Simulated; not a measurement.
Method: DFT PBE, scalar-relativistic, plane waves, PAW. Settings: cutoff 420 eV, Γ-centred meshes spaced at most about 0.3 Å⁻¹, and about 0.25 Å⁻¹ or finer for metals (2π included), Gaussian smearing. No spin polarisation.

Temperature and zero-point effects are left out.

**Question.** Which of these relaxed structures of Ti3C2 is the lowest in energy?
1.

```
CELL_PARAMETERS angstrom
4.10235 0.00000 0.00000
0.00000 4.10235 0.00000
0.00000 0.00000 4.26060
ATOMIC_POSITIONS crystal
Ti 0.50000 0.00000 0.96223
Ti 0.00000 0.50000 0.96223
Ti 0.50000 0.50000 0.39789
C 0.50000 0.50000 0.87909
C 0.00000 0.00000 0.10775
```

2.

```
CELL_PARAMETERS angstrom
3.46951 0.00000 0.00000
-1.73475 3.00468 0.00000
0.00000 0.00000 5.91259
ATOMIC_POSITIONS crystal
Ti 0.00000 0.00000 0.69918
Ti 0.00000 0.00000 0.30081
Ti 0.66667 0.33333 0.00000
C 0.66667 0.33333 0.50000
C 0.33333 0.66667 0.00000
```

**Answer.** 1. The other, cell 2, lies 203 meV/atom higher. Forms: cell 1 P4mm; cell 2 P-6m2. Counting C atoms around Ti (those within 1.25 times the shortest such distance or 1.15 times the sum of covalent radii, 1.27 where that leaves under three; a plus sign parts nearer from farther groups; a slash parts the counts of unlike sites): cell 1 has Ti 2/4; cell 2 has Ti 3/3+3. Both come from invented guesses. The lowest form computed isn't among them: it has space group P-3m1 (No. 164), 12.1 Å³/atom and lies 0.72 eV/atom below the best shown.

Cells relaxed within their symmetry can be saddle points. Some structure types and database cells were kept out of the candidates from the start, so a known form may be missing.
